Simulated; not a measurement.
**LaAs (zincblende): other levels of theory at one geometry**

The task here is to estimate one member of a computed series from the others.

Computed with an electronic-structure code (DFT at several levels, plane waves, PAW, unless a step's input says otherwise).

3 further runs of the same task are left out: 2 that didn't finish, 1 set aside as unsound or not needed.

### The starting structure

It takes space group F-43m (No. 216, cubic). The conventional cell has a = 6.808 Å, b = 6.808 Å, c = 6.808 Å, α = 90.00°, β = 90.00°, γ = 90.00°. La (site symmetry -43m) is surrounded by 4 As at 2.95 Å. As (site symmetry -43m) is surrounded by 4 La at 2.95 Å.

As a file:

```
La As
1.0
     0.00000    3.40417    3.40417
     3.40417    0.00000    3.40417
     3.40417    3.40417    0.00000
La As
1 1
Direct
  0.00000 0.00000 0.00000
  0.25000 0.25000 0.25000
```

This cell comes from an earlier session at PBE: 39.449 Å³/atom at 0.00 GPa, on a 10×10×10 mesh, mesh gap 1.46 eV.

Levels to run: PBE+SOC; r²SCAN; PBEsol; LDA; HSE06. Hardware: 2 threads of Arm Neoverse V2, shared host.

The first run:

Input file input.yaml:

```yaml
crystal:
  lattice:
    - [0.0, 3.4041652813, 3.4041652813]
    - [3.4041652813, 0.0, 3.4041652813]
    - [3.4041652813, 3.4041652813, 0.0]
  atoms:
    - { symbol: La, position: [0.0, 0.0, 0.0] }
    - { symbol: As, position: [0.25, 0.25, 0.25] }
basis:
  ecutwfc: 420
  ecutrho_ratio: 4
kpoints:
  mp_grid: { grid: [10, 10, 10] }
hamiltonian:
  xc: pbe
scf:
  occupations: { method: gaussian, width: 0.05 }
output:
  forces: true
  stress: true
  eigenvalues: true
  populations: true
  hubbard: { sites: [{ species: La, l: f }] }
  dos: { projected: true, de: 0.02 }
  write_density: true
  write_potential: true
  elf: true
  volumetric_format: npy
magnetization:
  noncollinear: true
  spin_orbit: true
```

On the command line:

```sh
$ dft run input.yaml --threads 2 --pin off --max-ram 2662MiB --backend cpu --events-out ev --progress --plain --runs-dir out
```

Among the steps run: PBE+SOC; r²SCAN; PBEsol; LDA; HSE06.

One of the session's tables, all rows but one given; the rest of the session is left out.

| level | gap on the mesh (eV) | pressure (GPa) |
| --- | --- | --- |
| PBE | 1.46 | 0.0 |
| LDA | 1.35 | -2.7 |
| PBEsol | 1.38 | -1.7 |
| PBE+SOC | ? | ? |
| r²SCAN | 1.70 | -0.2 |
| HSE06 | 2.01 | -0.2 |

Q: Estimate the row for PBE+SOC from the others.

**Answer.** gap on the mesh (eV): 1.37; pressure (GPa): 0.0. In the column «gap on the mesh (eV)» it lies between LDA (1.35) and PBEsol (1.38).

The pressure runs from -2.7 GPa (LDA) to 0.0 GPa (PBE); a negative pressure means that level wants a smaller cell, a positive one a larger cell. The gap is widest with HSE06 (2.01 eV) and narrowest with LDA (1.35 eV). Total energies of different levels have different zeros and can't be compared.

To keep in mind: Warnings in the runs' records: stress scf threshold loose, stress exchange threshold loose.

Wall times with 2 atoms in the input: PBEsol single point, 3.8 s; LDA single point, 3.9 s; r2SCAN single point, 8.9 s; HSE06 single point, 18 s; PBE single point, 20 s; PBE single point with spin-orbit coupling, 21 s. They ran on 2 threads of Arm Neoverse V2. The times give a sense of scale, and aren't a controlled comparison. The machines were shared, and the program was a development build.
